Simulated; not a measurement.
NiF2 (CdI2-type structure)

Computed with an electronic-structure code (plane waves, PAW, 420 eV cutoff): PBE+U (U_eff = 6.2 eV on Ni 3d), scalar-relativistic, collinear spin, Γ-centred 10×10×6 mesh, 0.05 eV Gaussian smearing; PAW files: the program's generated set soft_2.

```
CELL_PARAMETERS angstrom
3.12729 0.00000 0.00000
-1.56364 2.70831 0.00000
0.00000 0.00000 5.11952
ATOMIC_POSITIONS crystal
Ni 0.00000 0.00000 0.00000
F 0.33333 0.66667 0.19221
F 0.66667 0.33333 0.80779
```

This is a trial structure; measured cells of the compound in the Crystallography Open Database are in space group P42/mnm.

Magnetic state: ferromagnetic, site spin moments Ni 1.76; F 0.08 μB.

The cell above was scaled in volume, and shape and atoms were relaxed at each volume within its symmetry. Energies are counted from the cell above.

At this volume the pressure is -0.05 GPa.

```tsv
V (Å³/atom)	ΔE (meV/atom)	P (GPa)	gap on the mesh (eV)	largest moment (μB)
13.66	0.9	0.43	5.19	1.76
13.88	0.5	0.35	5.21	1.76
14.16	0.2	0.13	5.22	1.76
14.45	0.0	-0.05	5.23	1.76
14.74	0.0	-0.07	5.24	1.76
15.03	0.0	-0.08	5.25	1.76
15.47	0.3	-0.12	5.25	1.76
15.90	0.5	-0.13	5.26	1.76
```

(1) Can a bulk modulus be trusted from these points?

Answer:

(1) No. The energies are smooth (scatter 0.01 meV/atom), but the fit's B0′ of 16.2 is out of the usual range: the curve is too flat or too lopsided over this range, as for soft or weakly bound crystals, and a third-order form can't fix it.

Open d and f shells can converge to several self-consistent states; this is the one that the run reached. Site moments are of spin, integrated over atomic spheres. The moments were started parallel, and the real magnetic order may be another.

Time and hardware: 8 of the runs behind this (inputs of 3 atoms) took 21 to 41 s of wall time each (median 33 s), on 2 threads of Arm Neoverse V2. Launch command: `dft run input.yaml --threads 2 --pin off --max-ram 2662MiB --backend cpu --events-out ev --progress --plain --runs-dir out`. The hosts were shared, so the times are rough. The program was a development build.
